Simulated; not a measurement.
## Structures of Rb$_{3}$Ni: which is lowest?

Plane-wave DFT with scalar-relativistic PAW potentials, cutoff 420 eV, Γ-centred meshes chosen by cell and gap, Gaussian smearing with energies taken to zero width. Every cell was relaxed (cell and atoms) in a run of its own, within the symmetry of its start. Functional: PBE.

Relaxed structures (starts from databases or built by putting these elements on another compound's sites):
A. Pm-3m, 4 atoms in the computed cell, a = 6.609 Å; sites (symmetry × multiplicity) Rb 4/mm.m × 3, Ni m-3m × 1; start: built
B. Pm-3n, 8 atoms in the computed cell, a = 7.295 Å; sites (symmetry × multiplicity) Rb -4m.2 × 6, Ni m-3. × 2; start: built

Q: Rank them by energy. Could pressure change the order?

A:
```csv
structure,group,E − E(lowest) (meV/atom),V (Å³/atom),gap on mesh (eV)
A,Pm-3m,0.0,72.17,0.00
B,Pm-3n,67,48.53,0.00
```

A is lowest, 67 meV/atom under B. B is denser by 23.64 Å³/atom, so pressure favours it: ΔE/ΔV, with ΔE in eV and 1 eV/Å³ = 160.2 GPa, gives about 0.5 GPa for equal enthalpy if both cells were rigid, a rough figure since the two compress differently. Other structures may lie lower than all of these, and vibrations aren't counted.

Spin polarisation was left out, and a magnetic state may lie lower.

Time and hardware: of two timed runs behind this (PBE cell relaxation; inputs of 4 to 8 atoms), the shorter took 42 s of wall time and the longer 75 s, on one thread of Arm Neoverse V1. Launch command: `dft run input.yaml --threads 1 --pin off --max-ram 2560MiB --backend cpu --events-out ev --progress --plain --runs-dir out`. The hosts were shared with other jobs. The program was a development build.
